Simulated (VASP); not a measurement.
Crystal: AlRh.

```
Rh Al
1.0
     2.96000    0.00000    0.00000
     0.00000    2.96000    0.00000
     0.00000    0.00000    2.96000
Rh Al
1 1
Direct
  0.00000 0.00000 0.00000
  0.50000 0.50000 0.50000
```

The cell was built by a generator and needn't be a form met in nature.

| Quantity | Value |
| --- | --- |
| Program | VASP 6.6.1 |
| Task | relaxation of cell and atoms |
| Functional | PBEsol |
| Dispersion | D3(BJ) |
| Potentials or basis | VASP PAW PBE potentials, release 64 (Rh_pv, Al) |
| Cutoff | 600 eV |
| k mesh | 14 × 14 × 14 |
| Occupations | methfessel-paxton, width 0.1 eV |
| Spin | no spin polarisation |

At the start: pressure -3.3 GPa; volume 12.97 Å³/atom.

Question: How do energy, volume and symmetry change on relaxing?

Answer: Over 6 steps the energy falls by 2.7 meV/atom and the volume is 12.74 Å³/atom (-1.7 %); space group Pm-3m (No. 221, to 0.05 Å).

Step by step:
| step | energy change (eV) | largest force (eV/Å) | pressure (GPa) | volume (Å³) |
| --- | --- | --- | --- | --- |
| 1 | 0.0000 | 0.0000 | -3.34 | 25.93 |
| 2 | 0.0039 | 0.0000 | 5.53 | 24.93 |
| 3 | -0.0053 | 0.0000 | 0.24 | 25.48 |
| 4 | -0.0053 | 0.0000 | -0.15 | 25.51 |
| 5 | -0.0053 | 0.0000 | -0.11 | 25.50 |
| 6 | -0.0053 | 0.0000 | -0.02 | 25.49 |

Final structure:
```
Rh Al
1.0
     2.94296    0.00000    0.00000
     0.00000    2.94296    0.00000
     0.00000    0.00000    2.94296
Rh Al
1 1
Direct
  0.00000 0.00000 0.00000
  0.50000 0.50000 0.50000
```

Caveat: the PAW data sets were made with another functional, which shifts forces and pressure a little; pairwise dispersion overbinds metals, which lowers pressure and volume.

The PBEsol+D3(BJ) cell relaxation behind this (2 atoms in its input) took 1.8 min of wall time on one MPI rank of Intel Xeon Platinum 8375C (Ice Lake). Launch command: `mpirun -np 1 vasp_std > vasp.out`. The host was shared with other jobs, which can slow a run.
